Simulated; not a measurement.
**A B–Zn split interstitial in spinel ZnAl2O4, 57 atoms, charge 0**

How does the host give way around this defect, and what happens to the levels at the gap? The levels of theory are PBEsol and HSE06.

Program: an electronic-structure code, PAW, plane waves. These are calculated values, not measurements.

### Step 1. The system as built

57 atoms (8 Zn, 16 Al, 32 O, 1 B); a = 8.091 Å, b = 8.091 Å, c = 8.091 Å, α = 90.00°, β = 90.00°, γ = 90.00°. All atoms were shaken off their sites by about 0.02 Å along each axis. Defect site 1: (0.875, 0.375, 0.375). Starting moments add up to 1 μB.

The runs, in order: (2) PBEsol relaxation at the single k point (¼, ¼, ¼), on 8 threads of Intel Xeon 6975P-C; (3) HSE06 single point at the single k point (¼, ¼, ¼), on 8 threads of Intel Xeon 6975P-C.

### Step 2. Relaxing the atoms with PBEsol

in.yaml

```yaml
crystal:
  lattice:
    - [8.090807, 0.000000, 0.000000]
    - [0.000000, 8.090807, 0.000000]
    - [0.000000, 0.000000, 8.090807]
  atoms:
    - { symbol: Zn, position: [0.778860, 0.275290, 0.377959], spin: 0.167 }
    - { symbol: Zn, position: [0.374497, 0.874174, 0.370866] }
    - { symbol: Zn, position: [0.373217, 0.374799, 0.875467] }
    - { symbol: Zn, position: [0.126456, 0.122885, 0.123127] }
    - { symbol: Zn, position: [0.872457, 0.877193, 0.871755] }
    - { symbol: Zn, position: [0.626953, 0.624055, 0.123897] }
    - { symbol: Zn, position: [0.630768, 0.127926, 0.626285] }
    - { symbol: Zn, position: [0.122179, 0.626577, 0.624564] }
    - { symbol: Al, position: [0.499623, 0.000850, 0.999300] }
    - { symbol: Al, position: [0.749710, 0.245313, 0.001758] }
    - { symbol: Al, position: [0.744265, 0.002259, 0.249657] }
    - { symbol: Al, position: [0.002493, 0.500891, 0.998912] }
    - { symbol: Al, position: [0.243353, 0.751026, 0.996738] }
    - { symbol: Al, position: [0.001094, 0.001151, 0.498498] }
    - { symbol: Al, position: [0.501226, 0.499563, 0.499921] }
    - { symbol: Al, position: [0.247754, 0.247903, 0.499133] }
    - { symbol: Al, position: [0.251433, 0.500213, 0.250026] }
    - { symbol: Al, position: [0.498140, 0.254311, 0.251963] }
    - { symbol: Al, position: [0.747950, 0.750298, 0.496476] }
    - { symbol: Al, position: [0.249494, 0.002770, 0.755683] }
    - { symbol: Al, position: [0.747982, 0.500396, 0.750773] }
    - { symbol: Al, position: [0.001484, 0.752459, 0.248383] }
    - { symbol: Al, position: [0.996306, 0.245940, 0.749972] }
    - { symbol: Al, position: [0.499900, 0.747797, 0.753891] }
    - { symbol: O, position: [0.513421, 0.019720, 0.240226] }
    - { symbol: O, position: [0.736683, 0.240399, 0.238524], spin: 0.167 }
    - { symbol: O, position: [0.509877, 0.234039, 0.010927] }
    - { symbol: O, position: [0.736489, 0.015173, 0.014142] }
    - { symbol: O, position: [0.010293, 0.512848, 0.238105], spin: 0.167 }
    - { symbol: O, position: [0.235619, 0.734967, 0.237359] }
    - { symbol: O, position: [0.012414, 0.736824, 0.013907] }
    - { symbol: O, position: [0.234155, 0.511814, 0.012956] }
    - { symbol: O, position: [0.016346, 0.010074, 0.737443] }
    - { symbol: O, position: [0.231952, 0.238052, 0.736777] }
    - { symbol: O, position: [0.020377, 0.236814, 0.512497], spin: 0.167 }
    - { symbol: O, position: [0.235264, 0.011386, 0.514061] }
    - { symbol: O, position: [0.260812, 0.266666, 0.266429] }
    - { symbol: O, position: [0.486944, 0.486671, 0.267115] }
    - { symbol: O, position: [0.487046, 0.264863, 0.480606] }
    - { symbol: O, position: [0.262613, 0.488189, 0.483696] }
    - { symbol: O, position: [0.513104, 0.515059, 0.734666] }
    - { symbol: O, position: [0.738802, 0.735996, 0.736137] }
    - { symbol: O, position: [0.515891, 0.734653, 0.514465] }
    - { symbol: O, position: [0.737253, 0.510679, 0.509047], spin: 0.167 }
    - { symbol: O, position: [0.764074, 0.763558, 0.266580] }
    - { symbol: O, position: [0.985339, 0.986297, 0.264073] }
    - { symbol: O, position: [0.983175, 0.766312, 0.487317] }
    - { symbol: O, position: [0.765347, 0.986641, 0.486323] }
    - { symbol: O, position: [0.761014, 0.268543, 0.764695] }
    - { symbol: O, position: [0.985358, 0.485956, 0.764848] }
    - { symbol: O, position: [0.982366, 0.262929, 0.988921] }
    - { symbol: O, position: [0.757043, 0.485391, 0.987482] }
    - { symbol: O, position: [0.266967, 0.762949, 0.767319] }
    - { symbol: O, position: [0.485124, 0.979656, 0.759271] }
    - { symbol: O, position: [0.488105, 0.763700, 0.985322] }
    - { symbol: O, position: [0.265841, 0.983952, 0.984623] }
    - { symbol: B, position: [0.976087, 0.471785, 0.375927], spin: 0.167 }
  symmetry: { detect: false }
kpoints:
  mp_grid: { grid: [1, 1, 1], shift: [0.25, 0.25, 0.25] }
hamiltonian:
  xc: pbesol
magnetization:
  spin_polarized: true
scf:
  occupations: { method: fermi_dirac, width: 0.01 }
relax:
  f_tol: 0.03
  max_steps: 80
  escape_saddle: false
  adjacent_minimum: "off"
output:
  forces: true
  eigenvalues: true
  populations: true
```

Started as:

```bash
$ dft run in.yaml --threads 8 --pin off --max-ram 13300MiB --runs-dir r --events-out ev --progress --plain
```

What it wrote:

```text
Pseudopotentials: kind: paw
Functional definition: PBEsol
  exchange = pbesol_x
  correlation = pbesol_c
Crystal: 57 atoms, lattice volume = 529.634 Å³
Basis set: ecut = 420 eV, 10395 PW (Γ), exchange–correlation on 120×120×120 points (8 copies of the dense FFT grid, shifted against one another)
Bands: 228, of which v1, the nominal top of the filled ones, is band 170 counted from 1 (169 counted from 0)
Symmetry: 1 space group operations
k-points: 1
Non-local potential: Zn, projectors of the file, l = 0: 2, l = 1: 2, l = 2: 3, l = 3: 1
Non-local potential: Al, projectors of the file, l = 0: 2, l = 1: 2, l = 2: 1
Non-local potential: O, projectors of the file, l = 0: 2, l = 1: 2, l = 2: 1
Non-local potential: B, projectors of the file, l = 0: 2, l = 1: 2, l = 2: 1
PAW form: soft (Blöchl's): semilocal exchange-correlation on the pseudo side does not see the compensation charge
PAW frozen core: Zn, regenerated for the run's functional, and the local potential with it (the file was generated under x = pbe(κ = 0.804, μ = 0.2195149727645171), c = pbe(β = 0.06672455060314922))
PAW frozen core: Al, regenerated for the run's functional, and the local potential with it (the file was generated under x = pbe(κ = 0.804, μ = 0.2195149727645171), c = pbe(β = 0.06672455060314922))
PAW frozen core: O, regenerated for the run's functional, and the local potential with it (the file was generated under x = pbe(κ = 0.804, μ = 0.2195149727645171), c = pbe(β = 0.06672455060314922))
PAW frozen core: B, regenerated for the run's functional, and the local potential with it (the file was generated under x = pbe(κ = 0.804, μ = 0.2195149727645171), c = pbe(β = 0.06672455060314922))
PAW one-centre angular grid: Zn, 590 points (default); XC on 64 Gauss nodes
PAW one-centre angular grid: Al, 110 points (default); XC on 64 Gauss nodes
PAW one-centre angular grid: O, 110 points (default); XC on 64 Gauss nodes
PAW one-centre angular grid: B, 110 points (default); XC on 64 Gauss nodes
Initial density: superposition of atomic densities (chi_scale 0.1, normalization cell, long waves kept (reshape's long-wave potential 0.32 eV rms))
Starting moments: Σ|m| = 1.002 μB on 6 of 57 sites
Initial wavefunctions: pseudopotential atomic-orbital guess
Functional: x = pbesol(κ = 0.804, μ = 0.12345679012345678), c = pbesol(β = 0.046)
SCF iter   1: F=—  HF=-52806.531846 eV  |F-HF|=—  |Δ(HF+E_count)|=         —  Δρ=6.03e-2 (↑5.83e-2 ↓6.03e-2)  dr2=5.95e1  dr2_m=1.34e-1  M=0.974 μB ∫|m|=1.003 μB  β_m=0.30  ethr=3.10e-3  ⟨swp⟩=6.0  Hψ=1997  notcnv=0  defer=66
preconditioner: auto → Resta (q_TF=auto, 2.533 Å⁻¹)  ε∞=4.0  [insulator: Δε(μ)=0.086 eV  Ē_g=17.160 eV  σ=0.010 eV  W_gap=0.97  n_scr=146 (ndim 8)  ℏωp=29.7 eV  f_vac=0.000  D(μ)=2.59/eV (n_scr^D=6)  ε∞_Penn≈4.0]
spin=Collinear: Resta preconditioning applied to the charge; magnetization (m = ρ↑ − ρ↓) channel mixes plain (no charge-response kernel on spin).
SCF iter   2: F=—  HF=-52792.292004 eV  |F-HF|=—  |Δ(HF+E_count)|=    1.42e1  Δρ=3.24e-2 (↑3.13e-2 ↓3.24e-2)  dr2=1.88e1  dr2_m=6.01e-2  M=0.999 μB ∫|m|=1.025 μB  β_m=0.30  ethr=3.10e-3  ⟨swp⟩=2.0  Hψ=884  notcnv=0  defer=98
SCF iter   3: F=—  HF=-52786.634947 eV  |F-HF|=—  |Δ(HF+E_count)|=    5.66e0  Δρ=1.31e-2 (↑1.31e-2 ↓1.29e-2)  dr2=1.98e0  dr2_m=3.36e-2  M=0.996 μB ∫|m|=1.024 μB  β_m=0.30  ethr=3.10e-3  ⟨swp⟩=3.0  Hψ=734  notcnv=0  defer=98
SCF iter   4: F=—  HF=-52785.910018 eV  |F-HF|=—  |Δ(HF+E_count)|=   7.25e-1  Δρ=4.75e-3 (↑3.38e-3 ↓4.75e-3)  dr2=2.26e-1  dr2_m=1.67e-2  M=0.999 μB ∫|m|=1.027 μB  β_m=0.30  ethr=5.85e-4  ⟨swp⟩=2.5  Hψ=885  notcnv=0  defer=98
SCF iter   5: F=—  HF=-52785.905722 eV  |F-HF|=—  |Δ(HF+E_count)|=   4.30e-3  Δρ=3.70e-3 (↑3.70e-3 ↓3.28e-3)  dr2=1.03e-1  dr2_m=9.32e-3  M=0.999 μB ∫|m|=1.030 μB  β_m=0.30  ethr=6.66e-5  ⟨swp⟩=3.0  Hψ=732  notcnv=0  defer=98
SCF iter   6: F=—  HF=-52785.913335 eV  |F-HF|=—  |Δ(HF+E_count)|=   7.61e-3  Δρ=2.40e-3 (↑2.40e-3 ↓2.15e-3)  dr2=4.30e-2  dr2_m=4.89e-3  M=0.999 μB ∫|m|=1.032 μB  β_m=0.30  ethr=3.03e-5  ⟨swp⟩=2.0  Hψ=595  notcnv=0  defer=98
SCF iter   7: F=—  HF=-52785.917353 eV  |F-HF|=—  |Δ(HF+E_count)|=   4.02e-3  Δρ=8.62e-4 (↑7.89e-4 ↓8.62e-4)  dr2=3.00e-3  dr2_m=2.75e-3  M=1.000 μB ∫|m|=1.033 μB  β_m=0.30  ethr=1.27e-5  ⟨swp⟩=3.0  Hψ=662  notcnv=0  defer=98
SCF iter   8: F=—  HF=-52785.916719 eV  |F-HF|=—  |Δ(HF+E_count)|=   6.35e-4  Δρ=6.29e-4 (↑5.84e-4 ↓6.29e-4)  dr2=5.67e-4  dr2_m=1.59e-3  M=1.000 μB ∫|m|=1.035 μB  β_m=0.30  ethr=8.86e-7  ⟨swp⟩=2.0  Hψ=725  notcnv=0  defer=98
Mixer restart at iter 8: flushing history
spin-set hold released at iteration 8 (site moments contracting): the magnetisation degrees of freedom join the quasi-Newton model from the next iteration; the mixer history was flushed
SCF iter   9: F=—  HF=-52785.917459 eV  |F-HF|=—  |Δ(HF+E_count)|=   7.40e-4  Δρ=4.65e-4 (↑4.47e-4 ↓4.65e-4)  dr2=2.43e-4  dr2_m=9.21e-4  M=1.000 μB ∫|m|=1.036 μB  β_m=0.65  ethr=1.67e-7  ⟨swp⟩=2.0  Hψ=636  notcnv=0  defer=98
SCF iter  10: F=—  HF=-52785.918740 eV  |F-HF|=—  |Δ(HF+E_count)|=   1.28e-3  Δρ=1.82e-4 (↑1.51e-4 ↓1.82e-4)  dr2=2.70e-4  dr2_m=3.94e-5  M=1.000 μB ∫|m|=1.038 μB  β_m=0.57  ethr=7.18e-8  ⟨swp⟩=2.5  Hψ=713  notcnv=0  defer=98
SCF iter  11: F=—  HF=-52785.918687 eV  |F-HF|=—  |Δ(HF+E_count)|=   5.33e-5  Δρ=6.27e-5 (↑6.26e-5 ↓6.27e-5)  dr2=1.18e-5  dr2_m=1.60e-5  M=1.000 μB ∫|m|=1.039 μB  β_m=0.77  ethr=6.64e-9  ⟨swp⟩=15.0  Hψ=3230  notcnv=0
SCF iter  12: F=—  HF=-52785.918724 eV  |F-HF|=—  |Δ(HF+E_count)|=   3.70e-5  Δρ=4.56e-5 (↑4.18e-5 ↓4.56e-5)  dr2=1.12e-5  dr2_m=6.18e-6  M=1.000 μB ∫|m|=1.039 μB  β_m=0.79  ethr=3.50e-9  ⟨swp⟩=6.0  Hψ=1838  notcnv=0
SCF iter  13: F=—  HF=-52785.918733 eV  |F-HF|=—  |Δ(HF+E_count)|=   8.96e-6  Δρ=3.16e-5 (↑3.16e-5 ↓2.67e-5)  dr2=2.40e-6  dr2_m=3.57e-6  M=1.000 μB ∫|m|=1.039 μB  β_m=0.89  ethr=3.31e-9  ⟨swp⟩=6.0  Hψ=1781  notcnv=0
SCF iter  14: F=—  HF=-52785.918744 eV  |F-HF|=—  |Δ(HF+E_count)|=   1.10e-5  Δρ=1.86e-5 (↑1.86e-5 ↓1.83e-5)  dr2=1.70e-6  dr2_m=1.19e-6  M=1.000 μB ∫|m|=1.039 μB  β_m=0.87  ethr=7.08e-10  ⟨swp⟩=6.0  Hψ=1508  notcnv=0
SCF iter  15: F=—  HF=-52785.918748 eV  |F-HF|=—  |Δ(HF+E_count)|=   4.27e-6  Δρ=8.03e-6 (↑8.03e-6 ↓6.71e-6)  dr2=2.60e-7  dr2_m=1.72e-7  M=1.000 μB ∫|m|=1.039 μB  β_m=0.88  ethr=5.00e-10  ⟨swp⟩=5.5  Hψ=1415  notcnv=0
SCF iter  16: F=-52785.918749 eV  HF=-52785.918749 eV  |F-HF|=1.25e-7  |Δ(HF+E_count)|=   7.16e-7  Δρ=3.37e-6 (↑3.22e-6 ↓3.37e-6)  dr2=1.28e-7  dr2_m=2.14e-8  M=1.000 μB ∫|m|=1.039 μB  ethr=7.66e-11  ⟨swp⟩=4.0  Hψ=1328  notcnv=0
SCF 1 converged in 16 iterations: F = -52785.918749 eV  dr2 = 1.28e-7
relax step   1: F+E_penalty+E_count = -52785.91874889 eV  Δ(F+E_penalty+E_count) = +0.000e0 eV  max|allowed force component| = 6.298e1 eV/Å  Δτ_max = 0.0000 Å  (16 SCF iters, dr2 threshold 2.25e-5 eV, accepted)
[... from here on, the SCF cycles and remarks between the steps are left out ...]
relax step   2: F+E_penalty+E_count = -52797.47963730 eV  Δ(F+E_penalty+E_count) = -1.156e1 eV  max|allowed force component| = 1.641e1 eV/Å  Δτ_max = 0.1863 Å  (10 SCF iters, dr2 threshold 1.00e-4 eV, accepted)
relax step   3: F+E_penalty+E_count = -52800.34560542 eV  Δ(F+E_penalty+E_count) = -2.866e0 eV  max|allowed force component| = 5.592e0 eV/Å  Δτ_max = 0.1936 Å  (8 SCF iters, dr2 threshold 1.00e-4 eV, accepted)
relax step   4: F+E_penalty+E_count = -52801.19533969 eV  Δ(F+E_penalty+E_count) = -8.497e-1 eV  max|allowed force component| = 2.462e0 eV/Å  Δτ_max = 0.2000 Å  (7 SCF iters, dr2 threshold 1.00e-4 eV, accepted)
relax step   5: F+E_penalty+E_count = -52801.51563613 eV  Δ(F+E_penalty+E_count) = -3.203e-1 eV  max|allowed force component| = 4.804e-1 eV/Å  Δτ_max = 0.1073 Å  (6 SCF iters, dr2 threshold 1.00e-4 eV, accepted)
relax step   6: F+E_penalty+E_count = -52801.54174746 eV  Δ(F+E_penalty+E_count) = -2.611e-2 eV  max|allowed force component| = 7.803e-1 eV/Å  Δτ_max = 0.0457 Å  (6 SCF iters, dr2 threshold 1.44e-5 eV, accepted)
relax step   7: F+E_penalty+E_count = -52801.55082543 eV  Δ(F+E_penalty+E_count) = -9.078e-3 eV  max|allowed force component| = 1.223e-1 eV/Å  Δτ_max = 0.0462 Å  (6 SCF iters, dr2 threshold 3.81e-5 eV, accepted)
relax step   8: F+E_penalty+E_count = -52801.55467820 eV  Δ(F+E_penalty+E_count) = -3.853e-3 eV  max|allowed force component| = 1.334e-2 eV/Å  Δτ_max = 0.0133 Å  (6 SCF iters, dr2 threshold 9.34e-7 eV, accepted)
relax step   9: F+E_penalty+E_count = -52801.55467827 eV  Δ(F+E_penalty+E_count) = -6.979e-8 eV  max|allowed force component| = 1.340e-2 eV/Å  Δτ_max = 0.0000 Å  (3 SCF iters, accepted)
SCF converged after 3 iterations
Magnetization: 1.0000 μB (170.0000 up, 169.0000 down)
Absolute magnetization: 1.0595 μB (∫|ρ↑−ρ↓|, with the PAW one-centre terms)
Spin contamination: 0.0025 ħ² per cell (⟨S²⟩ above its minimum at these occupations)
Per-site moments (μB) at R_I (Å): [(0.04535880652726166, 0.772209916909042), (0.00036950989944686417, 0.7941084534252), (0.00022095386774647837, 0.7908762164628416), (0.0004681914066141029, 0.7975228824079391), (0.00022114076212107546, 0.790824988064439), (0.0004660993537782138, 0.797514856198343), (0.000653401538532578, 0.79054306355592), (0.028579131782660073, 0.8086883681351617), (1.03296493335 [...]
Free energy (F): -52801.554678 eV
Harris-Foulkes:  -52801.554678 eV  (|F-HF|=6.40e-9)
Internal energy: -52801.554678 eV  (E = F + TS)
E sigma→0 (E₀):  -52801.554678 eV
Fermi energy:    11.939576 eV
--- Per-component energies (eV) ---
  E_band       = 585.495366
  E_kinetic    = 7228.850888
  E_local      = -24656.686760  (includes V_loc(G=0)·N_el)
  E_nonlocal   = 6672.668032
  E_hartree    = 9877.943479
  E_xc         = -4123.914588
  E_vxc        = -3977.641415  (∫ρ·V_xc dr)
  E_paw        = -26599.035296  (= ΣΔE_a)
  E_vpaw       = -4437.662239  (= ΣTr[D̂ρ^β])
  E_aug_tail   = 0.077356  (compensation charges beyond the density's cutoff)
  E_ewald      = -21209.286778
  E_core_change = 7.828988  (= ΣΔE_core)
  E_smearing   = -0.000000  (= −TS)
  E_closure    = -0.000000  (closes the sum)
  Σ components = -52801.554678   (vs F -52801.554678, Δ=0.00e0)
--- Forces (eV/Å), atoms counted from 1 ---
  atom   1  Zn     0.00764830     0.01088701    -0.00441089
  atom   2  Zn     0.00367450     0.00355804     0.00223888
  atom   3  Zn     0.00362513    -0.00222618     0.00350819
  atom   4  Zn    -0.00026542     0.00417706     0.00062138
  atom   5  Zn    -0.00431288     0.00338332     0.00340547
  atom   6  Zn     0.00422824    -0.00158463     0.00105543
  atom   7  Zn     0.00385412     0.00523392    -0.00604229
  atom   8  Zn     0.00413535     0.00028240     0.00127149
  atom   9  Al     0.00524842     0.00433188     0.00151030
  atom  10  Al     0.00379009     0.00555618     0.00371654
  atom  11  Al     0.00094040     0.00309777     0.00508089
  atom  12  Al    -0.00375946    -0.00436570     0.00044875
  atom  13  Al    -0.00206693    -0.00543888    -0.00013797
  atom  14  Al    -0.00573065     0.01074170    -0.00184446
  atom  15  Al     0.01326470    -0.00447032    -0.00123253
  atom  16  Al    -0.00447633     0.00225060    -0.00208521
  atom  17  Al    -0.01126766    -0.00591980     0.00236608
  atom  18  Al     0.00491383     0.00250741     0.00521926
  atom  19  Al    -0.00043004    -0.00811058    -0.00148890
  atom  20  Al    -0.00008123     0.00223519    -0.00493848
  atom  21  Al     0.00523059    -0.00409571    -0.01090187
  atom  22  Al    -0.00571069    -0.01340492     0.00500678
  atom  23  Al    -0.00565286     0.00800098    -0.00872761
  atom  24  Al     0.00349602    -0.00252252    -0.00506619
  atom  25  O     -0.00468871    -0.00471825    -0.00091343
  atom  26  O     -0.00882825    -0.00983726    -0.00114343
  atom  27  O     -0.00523762    -0.00077920    -0.00672799
  atom  28  O      0.00103606    -0.00495404    -0.00639278
  atom  29  O      0.00462655     0.00552002     0.01264610
  atom  30  O      0.00018692     0.00392614    -0.00384882
  atom  31  O      0.00328089     0.00014091     0.00513104
  atom  32  O     -0.00096309     0.00337789     0.00360586
  atom  33  O      0.00120381    -0.00506529     0.00394293
  atom  34  O      0.00371269    -0.00364372     0.00140012
  atom  35  O      0.00140803    -0.00172145     0.00854185
  atom  36  O      0.00363500    -0.00638304     0.00162989
  atom  37  O      0.00538095    -0.00070370    -0.00249952
  atom  38  O     -0.00205985     0.00522377    -0.00500778
  atom  39  O     -0.00424731    -0.00010215     0.00167948
  atom  40  O     -0.00827870     0.00321611    -0.00709898
  atom  41  O     -0.00574547     0.00080521     0.00407523
  atom  42  O     -0.00322087     0.00515773     0.00199703
  atom  43  O     -0.00695813     0.00502817     0.00254138
  atom  44  O     -0.00511481     0.00066474     0.00929348
  atom  45  O      0.00426190     0.00442190    -0.00128554
  atom  46  O      0.00687481    -0.00144719    -0.00574810
  atom  47  O      0.00370998    -0.00268577    -0.00838187
  atom  48  O      0.00159658    -0.00315795     0.00044584
  atom  49  O      0.00006105    -0.00141395    -0.00016126
  atom  50  O      0.00141973    -0.00085583     0.00308186
  atom  51  O      0.00090183    -0.00208205     0.00099313
  atom  52  O      0.00039459     0.00011650     0.00174387
  atom  53  O      0.00414980     0.00640354     0.00620256
  atom  54  O     -0.00673738    -0.00601890     0.00470253
  atom  55  O     -0.00408229     0.00338678    -0.00462718
  atom  56  O      0.00041692    -0.00287622    -0.00347638
  atom  57  B     -0.00240870    -0.00307921    -0.00495308
  max |Σ_I F_I| component: 3.89e-5 eV/Å
--- Band table (eV) ---
  k-point 0 ↑: bands = [... 157 lower levels ..., "6.9797", "7.0136", "7.0343", "7.0639", "7.0927", "7.0929", "7.1587", "7.2517", "7.2780", "7.4460", "7.4875", "9.4003", "11.5842", "12.7339", "12.9503", "13.6311", "14.0235", "14.1820", "14.5143", "14.7329", "14.7496", "14.9847", "15.2980", "15.6836", ... 47 higher levels ...]
[... 1 line left out ...]
--- Relaxed structure (9 steps of the walk, 9 accepted, 0 SCFs on fresh bases) ---
  F+E_penalty+E_count = -52801.55467827 eV   max|allowed force component| = 1.340e-2 eV/Å
  atoms:
    - { symbol: Zn, position: [0.8274379009647013, 0.3278410080359738, 0.41296734570655824] }
    - { symbol: Zn, position: [0.37389623847167264, 0.8743978776219369, 0.37782324606884227] }
[... 11 atoms left out ...]
    - { symbol: Al, position: [-0.002811113591881017, -0.0005690576117236978, 0.5047320084348133] }
    - { symbol: Al, position: [0.4989681895916779, 0.497684357282942, 0.5047113122959985] }
    - { symbol: Al, position: [0.24931708844526432, 0.2467424782676, 0.5011306122031796] }
[... 9 atoms left out ...]
    - { symbol: O, position: [0.7247861476546075, 0.22533720077599226, 0.2327154278929537] }
[... 2 atoms left out ...]
    - { symbol: O, position: [0.027615303302019403, 0.5282509024347607, 0.21919304084946] }
[... 5 atoms left out ...]
    - { symbol: O, position: [0.01412192751850682, 0.22063564273573572, 0.5271922336020539] }
[... 8 atoms left out ...]
    - { symbol: O, position: [0.7202065067140722, 0.5146347721947363, 0.5271300810890832] }
[... 12 atoms left out ...]
    - { symbol: B, position: [0.9927228794663674, 0.49321309723676793, 0.37753019203482147] }
--- Löwdin populations: 57 sites ---
  site symbol       q [e]    m [muB]
     0     Zn     10.4963     0.0472
     1     Zn     10.4843    -0.0001
[... 11 atoms left out ...]
    13     Al      1.8257     0.0025
    14     Al      1.8257     0.0025
    15     Al      1.8076     0.0008
[... 9 atoms left out ...]
    25      O      6.8795     0.0244
[... 2 atoms left out ...]
    28      O      6.5059     0.0684
[... 5 atoms left out ...]
    34      O      6.8617     0.0194
[... 8 atoms left out ...]
    43      O      6.8616     0.0194
[... 12 atoms left out ...]
    56      B      3.4715     0.5972
  spilling = 0.008340 (of n_electrons = 339.000000)
```

Wall time 36 s (8 threads of Intel Xeon 6975P-C, shared host); peak memory 1.8 GiB.

The walk:

| accepted step | energy change (eV) | largest force component (eV/Å) | SCF cycles |
| --- | --- | --- | --- |
| 1 | 0.000 | 62.981 | 16 |
| 2 | -11.561 | 16.409 | 10 |
| 3 | -14.427 | 5.592 | 8 |
| 4 | -15.277 | 2.462 | 7 |
| 5 | -15.597 | 0.480 | 6 |
| 6 | -15.623 | 0.780 | 6 |
| 7 | -15.632 | 0.122 | 6 |
| 8 | -15.636 | 0.013 | 6 |
| 9 | -15.636 | 0.013 | 3 |

Largest shifts, less the median shift:

| atom | shift (Å) | dx | dy | dz |
| --- | --- | --- | --- | --- |
| Zn1 | 0.659 | 0.407 | 0.431 | 0.288 |
| O29 | 0.250 | 0.154 | 0.131 | -0.148 |
| B57 | 0.234 | 0.149 | 0.179 | 0.018 |
| O44 | 0.199 | -0.124 | 0.038 | 0.151 |
| Zn8 | 0.194 | -0.068 | -0.108 | -0.146 |
| O35 | 0.180 | -0.037 | -0.125 | 0.124 |
| Al17 | 0.172 | 0.158 | 0.048 | -0.047 |
| Al22 | 0.156 | 0.041 | 0.146 | -0.034 |

Neighbours of the placed atom B57, before and after:

| atom | before (Å) | after (Å) | own shift (Å) |
| --- | --- | --- | --- |
| O29 | 1.196 | 1.342 | 0.242 |
| Zn1 | 2.253 | 1.913 | 0.645 |
| Zn8 | 2.648 | 2.297 | 0.206 |
| O47 | 2.548 | 2.455 | 0.096 |
| O40 | 2.480 | 2.456 | 0.130 |
| Al17 | 2.460 | 2.488 | 0.159 |
| Al22 | 2.503 | 2.489 | 0.148 |
| O44 | 2.235 | 2.521 | 0.204 |

Spacing of the frontier levels at the single k point (¼, ¼, ¼): 0.71 eV (11.584 to 12.295 eV).

Where the spin sits (Löwdin, μB): B57 +0.60, O29 +0.07, O47 +0.05, O40 +0.05, Zn1 +0.05, Zn8 +0.03.

[end of part 1 of 2]
